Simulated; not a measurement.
All numbers below come from DFT PBE, scalar-relativistic, plane waves, PAW. Cutoff 420 eV, Γ-centred meshes of about 0.25 Å⁻¹ or finer for metals and 0.3 Å⁻¹ for insulators (2π included), Gaussian smearing. No spin polarisation.

Temperature and zero-point effects are left out.

Two forms of Y4F3 were relaxed alike.

1. Space group P-42m (No. 111), tetragonal, a = 5.409 Å, c = 5.333 Å. Y has 3 F at 2.31–2.37 Å; F on its first site is surrounded by 4 Y at 2.37 Å and 2 F at 2.67 Å; F on its second site is surrounded by 4 Y at 2.35 Å and 2 F at 2.67 Å; around F on its third site lie 4 Y at 2.31 Å.

2. Space group P-43m (No. 215), cubic, a = 5.437 Å. Y is surrounded by 3 F at 2.35 Å; F has 4 Y at 2.35 Å.

**Question.** Which form is favoured at zero pressure, and by what margin per atom?

**Answer.** Cell 1 is lower, by 125 meV/atom. Cell 1 has space group P-42m (No. 111), 22.3 Å³/atom and no gap on its mesh; cell 2 has space group P-43m (No. 215), 23.0 Å³/atom and no gap. Both come from trial cells of a structure search.

In P-42m, P-43m an odd number of electrons in the primitive cell allows no gap without spin; a larger cell or a magnetic state could open one. Trial moments fell under 0.15 μB along the way in P-42m and P-43m; another start might hold them. With atoms moved at random, cell 1 came back. Cell 2 had no clear such test and can be a saddle point.

Wall-clock times, where recorded: PBE single point (4 runs, 7 atoms), 29 to 58 s each on one thread; PBE cell relaxation (2 runs, 7 atoms), 66 to 80 s each on one thread; PBE phonon run, 3.7 min on 3 threads. They ran on Intel Xeon at 2.7 GHz. Each time covers all that its run computed. The hosts were shared with other jobs. The program was a development build.
